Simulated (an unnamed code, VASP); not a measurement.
One calculation of Ga3O2, two programs

Contents of INCAR:

```
SYSTEM = Ga3O2
PREC = Accurate
ENCUT = 600
EDIFF = 1E-7
ISMEAR = 0
SIGMA = 0.1
LREAL = .FALSE.
LASPH = .TRUE.
NELM = 100
ALGO = Normal
ISIF = 3
LWAVE = .FALSE.
LCHARG = .FALSE.
GGA = PE
IBRION = 2
NSW = 90
EDIFFG = -0.04
```

KPOINTS

```
Automatic mesh
0
G
  4 4 4
  0 0 0
```

File POSCAR:

```
Ga3O2
1.0
    4.1451982300      0.0000000000      0.0000000000
    0.0000000000      4.1451982300      0.0000000000
    0.0000000000      0.0000000000      4.1451982300
Ga O
3 2
Direct
    0.0000000000      0.5000000000      0.5000000000
    0.5000000000      0.0000000000      0.5000000000
    0.5000000000      0.5000000000      0.0000000000
    0.0000000000      0.0000000000      0.0000000000
    0.5000000000      0.5000000000      0.5000000000
```

Input for the unnamed code:

```yaml
crystal:
  lattice:
    - [4.14519823, 0.0, 0.0]
    - [0.0, 4.14519823, 0.0]
    - [0.0, 0.0, 4.14519823]
  atoms:
    - { symbol: Ga, position: [0.0, 0.5, 0.5] }
    - { symbol: Ga, position: [0.5, 0.0, 0.5] }
    - { symbol: Ga, position: [0.5, 0.5, 0.0] }
    - { symbol: O, position: [0.0, 0.0, 0.0] }
    - { symbol: O, position: [0.5, 0.5, 0.5] }
basis:
  ecutwfc: 420
kpoints:
  mp_grid: { grid: [4, 4, 4] }
hamiltonian:
  xc: pbe
scf:
  occupations: { method: gaussian, width: 0.1 }
  lower_state_search: "off"
output:
  forces: true
  stress: true
  eigenvalues: true
relax:
  adjacent_minimum: "off"
  f_tol: 0.04
  max_steps: 70
  cell: { stress_tol: 0.4 }
```

Alike in both runs: task relaxation of cell and atoms; functional PBE; k mesh 4 × 4 × 4; occupations gaussian, width 0.1 eV; no spin polarisation.

```csv
,VASP,unnamed code
version,VASP 6.6.1,unnamed code
potentials or method,"VASP PAW PBE potentials, release 64 (Ga_d, O)","scalar-relativistic, plane waves, PAW"
plane-wave cutoff (eV),600,420
valence electrons in the cell,51,51
```

|  | VASP | unnamed code | unnamed code less VASP |
| --- | --- | --- | --- |
| gap on the k mesh at the Fermi level, each at its own relaxed structure (eV) | none | none | - |
| relaxed volume (Å³/atom) | 17.27 | 17.21 | -0.057 |
| relaxed cell length with the largest relative difference (Å) | 4.420 | 4.415 | -0.0049 |
| energy change over the relaxation (meV/atom) | -132 | -129 | +3.4 |

A gap of «none» marks a metal or a gap that the smearing closes.

Caveats: the k mesh is coarse (spacing up to 0.38 Å⁻¹), so the values aren't converged; the volume moved by over 15 % (VASP); an odd number of electrons without spin polarisation forces a metal; a magnetic or distorted state may lie lower.

Cost of the runs:

|  | unnamed code | VASP |
| --- | --- | --- |
| wall time | 11 s | not given |
| run on | 1 thread | 1 core |
| processor | Intel Xeon Platinum 8259CL (Skylake/Cascade Lake) | Intel Xeon 6975P-C (Granite Rapids) |
| launch command | `dft run input.yaml --threads 1 --pin off --max-ram 2560MiB --backend cpu --events-out ev --progress --plain --runs-dir out` | `mpirun -np 1 vasp_std > vasp.out` |

Each run was timed once on a shared host, so it is rough. The unnamed code's time covers its whole relaxation, of 6 steps. The unnamed code was a development build.
